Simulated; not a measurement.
Two states of BaCoSbF

```
Ba F Co Sb
1.0
     4.43289    0.03441    0.02076
     0.03441    4.43106   -0.03845
     0.04575   -0.08472    9.84322
Ba F Co Sb
2 2 2 2
Direct
  0.75830 0.76609 0.33587
  0.25236 0.25385 0.64298
  0.26410 0.74947 0.50115
  0.73549 0.25137 0.50612
  0.25135 0.79298 0.00400
  0.75653 0.28000 0.00183
  0.25829 0.24410 0.15741
  0.78307 0.76960 0.82432
```

Level: PBE, with U_eff = 5.19 eV on Co d (all-electron-ortho-atomic projectors); 420 eV; 4×4×2 (shifted by 0.5, 0, 0 steps) mesh; fermi-dirac occupations (width 0.1 eV); the program, fixed geometry.

State A: Co5 up, Co6 up (collinear spin). State B: Co5 up, Co6 down (collinear spin).

Which state is lower, and how do they differ?

They are level within 1 meV an atom.

| state | free energy (meV/atom) | largest moment in a small sphere (μB) | net moment (μB/cell) | gap on mesh (eV) | pressure (GPa) | largest force (eV/Å) |
| --- | --- | --- | --- | --- | --- | --- |
| A | 0.7 | 1.95 | 3.87 | metal | 0.2 | 1.31 |
| B | 0.0 | 1.99 | 0.03 | metal | 0.1 | 1.45 |

Origin: a cell with some sites substituted, so it need not be a known compound. Caveats: another magnetic order, which this cell may not hold, can open a gap; the k mesh is coarse if the cell is a metal.

Cost: of two timed runs behind this (inputs of 8 atoms), the shorter needed 5 min of wall time and the longer 6.1 min, on one thread (processor not recorded). The program was a development build.
